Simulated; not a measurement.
These are results of DFT PBE, scalar-relativistic, plane waves, PAW, and for the lanthanide a 4f-in-core norm-conserving potential, not measurements. All cells share a 690 eV cutoff and Γ-centred k meshes spaced at most about 0.3 Å⁻¹ (about 0.25 or finer for metals, 2π included). No spin polarisation in the final relaxations.

All energies are static (0 K, no zero-point motion).

Compare these two cells of Tb2Cl3, each relaxed at this level.

A.

Space group P4mm (No. 99). a = 4.554 Å, b = 4.554 Å, c = 6.503 Å, α = 90.00°, β = 90.00°, γ = 90.00°
```json
{"atom": "Tb", "site": "1b", "symmetry": "4mm", "x": "0.5000", "y": "0.5000", "z": "0.6496"}
{"atom": "Tb", "site": "1b", "symmetry": "4mm", "x": "0.5000", "y": "0.5000", "z": "0.1461"}
{"atom": "Cl", "site": "2c", "symmetry": "2mm.", "x": "0.5000", "y": "0.0000", "z": "0.8999"}
{"atom": "Cl", "site": "1a", "symmetry": "4mm", "x": "0.0000", "y": "0.0000", "z": "0.4072"}
```

B.

Space group I4/mmm (No. 139). a = 3.887 Å, b = 3.887 Å, c = 15.530 Å, α = 90.00°, β = 90.00°, γ = 90.00°
| atom | site | symmetry | x | y | z |
| --- | --- | --- | --- | --- | --- |
| Tb | 4e | 4mm | 0.0000 | 0.0000 | 0.3260 |
| Cl | 4e | 4mm | 0.5000 | 0.5000 | 0.3617 |
| Cl | 2b | 4/mmm | 0.5000 | 0.5000 | 0.0000 |

Task: Which would you expect to be lower, and how large is the difference?

Result: B is lower, by 0.38 eV/atom. A has space group P4mm (No. 99), 27.0 Å³/atom and no gap on its mesh; B has space group I4/mmm (No. 139), 23.5 Å³/atom and no gap. Counting Cl atoms around Tb (those within 1.25 times the shortest such distance or 1.15 times the sum of covalent radii, 1.27 where that leaves under three), A has Tb 4 and B has Tb 6. The denser one is the lower, and pressure would at first widen the difference. In A, around Tb on its first site lie 4 Cl at 2.80 Å, 2 Tb at 3.23–3.27 Å and 4 Cl at 3.59 Å; Tb on its second site is surrounded by 4 Cl at 2.78 Å, 2 Tb at 3.23–3.27 Å and 4 Cl at 3.64 Å; Cl on a site of symmetry 2mm has 4 Tb at 2.78–2.80 Å, 4 Cl at 3.22 Å and 4 Cl at 3.93–4.01 Å; 1 more site not described. In B, Tb is surrounded by 6 Cl at 2.70–2.91 Å; Cl on a site of symmetry 4mm is surrounded by 5 Tb at 2.80–2.91 Å; Cl on a site of symmetry 4/mmm has 2 Tb at 2.70 Å. Both come from invented guesses.

In P4mm, I4/mmm an odd number of valence electrons (the lanthanide is held trivalent, its 4f shell in the core) allows no gap without spin; another valence of the lanthanide, a larger cell or a magnetic state could open one. Cells relaxed within their symmetry can be saddle points.

The lanthanide is trivalent by construction, without f bands, f moments or other valences.

Run times: of two of the runs behind this (PBE cell relaxation; inputs of 5 atoms), the shorter took 3.3 min of wall time and the longer 11 min, on one thread of Intel Xeon at 2.7 GHz. Launch command: `dft run input.yaml --threads 1 --pin off --max-ram 2560MiB --backend cpu --events-out ev --progress --plain --runs-dir out`. The hosts were shared with other jobs. The program was a development build.
